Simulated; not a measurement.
Rocksalt SnS: a single-point calculation (r2SCANh). The cell was relaxed beforehand with r2SCAN.

input.yaml:
```yaml
crystal:
  lattice:
    - [0.0, 2.9035646081, 2.9035646081]
    - [2.9035646081, 0.0, 2.9035646081]
    - [2.9035646081, 2.9035646081, 0.0]
  atoms:
    - { symbol: Sn, position: [0.0, 0.0, 0.0] }
    - { symbol: S, position: [0.5, 0.5, 0.5] }
kpoints:
  mp_grid: { grid: [6, 6, 6] }
  band_path:
    path:
      - [0.0, 0.0, 0.0]
      - [0.5, 0.0, 0.5]
      - [0.625, 0.25, 0.625]
      - [0.375, 0.375, 0.75]
      - [0.5, 0.5, 0.5]
      - [0.5, 0.25, 0.75]
      - [-0.062419, -0.031331, 0.468831]
      - [0.5, 0.475, 0.525]
    npoints: 1
hamiltonian:
  xc: r2scanh
scf:
  occupations: { method: fixed }
  n_extra_bands: 4
output:
  forces: true
  stress: true
  eigenvalues: true
  write_density: true
  write_potential: true
  elf: true
  volumetric_format: npy
```

Run as `dft run input.yaml --threads 2 --pin off --max-ram 2211MiB --backend cpu --events-out ev --progress --plain --runs-dir out`. Wall time 69 s on 2 threads of Arm Neoverse V2 (shared host), load about 0.3 per core; peak host memory 1.7 GiB.

**Question.** What does the program print?

**Answer.** Output, abridged:
```
scf.n_extra_bands = 4 over 10 filled bands (N_el = 20.0): the run solves 14 bands
Functional definition: r2SCANh
Crystal: 2 atoms, lattice volume = 48.958 Å³
Basis set: ecut = 500 eV, 1243 PW (Γ)
Symmetry: 48 space group operations
Space group: Fm-3m (ITA 225)
k-points: 16 of 216
hybrid outer 1: dexx = +3.283e-4 eV, tail = 1.11e-6 eV
hybrid outer 2: dexx = +8.200e-9 eV, tail = 7.54e-9 eV, Δε = 7.11e-4 eV
Free energy (F): -6945.033543 eV
Fermi energy:    8.766425 eV
--- Per-component energies (eV) ---
  E_band       = -128.957122
  E_kinetic    = 290.160838
  E_local      = -1058.083552
  E_nonlocal   = -5.503591
  E_hartree    = 604.765045
  E_xc         = -424.001546
  E_vxc        = -180.840051
  E_exx        = -22.168052
  E_paw        = -4785.054420
  E_vpaw       = -349.411183
  E_vtau       = 9.526704
  E_ewald      = -1545.767826
  E_core_change = 0.619561
--- Stress (GPa, compression-positive) ---
       -0.523972       0.000000       0.000000
        0.000000      -0.523972       0.000000
        0.000000       0.000000      -0.523972
  P = ⅓ Tr σ = -0.5240 GPa (-5.240 kbar)
--- Band table (eV; the first three rows and the last of 16) ---
  k-point 0: bands = […, -14.9187, -6.9534, 3.3508, 5.3567, 5.3567, 5.3567, 13.9957, 13.9957, 13.9957, 15.1401]
  k-point 1: bands = […, -14.9170, -6.7208, 1.9782, 5.3996, 5.3996, 6.5359, 12.3117, 12.5466, 12.5466, 15.3831]
  k-point 2: bands = […, -14.9076, -6.1546, 0.2109, 5.5238, 5.5238, 7.8838, 10.4378, 10.9342, 10.9342, 16.2512]
  k-point 15: bands = […, -14.8972, -5.3930, 1.0710, 2.3240, 3.2814, 6.1832, 11.8222, 12.9200, 14.2374, 15.7172]
```
Iteration counts and the last digits belong to this one run.

The rows of the band table are 0: (0, 0, 0) = Γ, 1: (0, 0, 1/6), 2: (0, 0, 1/3), 15: (1/6, -1/2, -1/3).

bands.tsv, columns around the gap (it counts bands from 0):
```tsv
# k_distance	band_5	band_6	band_7	band_8	band_9	band_10	band_11	band_12	band_13
# fermi_ev = 8.766425
# [0, 0, 0] at k_distance = 0.000000
# [0.5, 0, 0.5] at k_distance = 1.081978
# [0.625, 0.25, 0.625] at k_distance = 1.464515
# [0.375, 0.375, 0.75] at k_distance = 2.127088
# [0.5, 0.5, 0.5] at k_distance = 2.789662
# [0.5, 0.25, 0.75] at k_distance = 3.554736
# [-0.062419, -0.031331, 0.468831] at k_distance = 4.415320
# [0.5, 0.475, 0.525] at k_distance = 5.517622
# levels_relative_to = fermi_ev
0.000	-15.720	-5.416	-3.410	-3.410	-3.410	5.229	5.229	5.229	6.374
1.082	-14.184	-6.838	-6.632	-4.868	-4.868	3.296	5.964	5.964	6.091
1.465	-14.193	-8.071	-6.392	-4.353	-3.187	3.400	3.991	5.431	6.072
2.127	-14.193	-8.071	-6.392	-4.353	-3.187	3.400	3.991	5.431	6.072
2.790	-14.554	-9.364	-3.157	-3.157	0.000	0.547	1.539	1.539	8.938
3.555	-14.151	-7.907	-5.997	-5.997	-1.624	1.925	4.846	4.846	8.226
4.415	-14.540	-9.332	-3.364	-3.214	0.042	0.214	1.634	2.082	8.797
5.518	-14.545	-9.343	-3.294	-3.193	0.143	0.183	1.599	1.927	8.844
```
In order the rows are Γ, X, U, K, L, W, L–W (0.12), L–W (0.10).

Planar averages along the third cell vector, from rho_z.tsv and v_z.tsv (valence density with its augmentation; electrostatic potential energy of an electron, of which only differences have a meaning):
```
z (Å)  ρ (e/Å³)  v_es (eV)
 0.00     0.903       7.78
 0.27     0.752       7.19
 0.55     0.473       6.18
 0.82     0.294       5.97
 1.10     0.249       6.44
 1.37     0.269       5.97
 1.64     0.288       5.03
 1.92     0.286       4.68
 2.05     0.285       4.65
 2.33     0.289       4.79
 2.60     0.282       5.44
 2.87     0.256       6.37
 3.15     0.259       6.22
 3.42     0.365       5.92
 3.70     0.610       6.65
 3.97     0.862       7.62
```

With r2SCANh the gap is 0.04 eV and direct, at L–W (0.10 of the way from L). (So small a gap could close between the points sampled.) The gap is the least over the mesh and the extra points. At this geometry r2SCANh finds -0.5 GPa, compression counted positive: its own equilibrium volume is smaller. The stress of a hybrid is loosely converged here.

Spin-unpolarised throughout. Whether this structure exists isn't addressed.

Spin-orbit coupling is left out.

The meshes of the hybrids are coarse, so their gaps aren't converged to the digits shown.
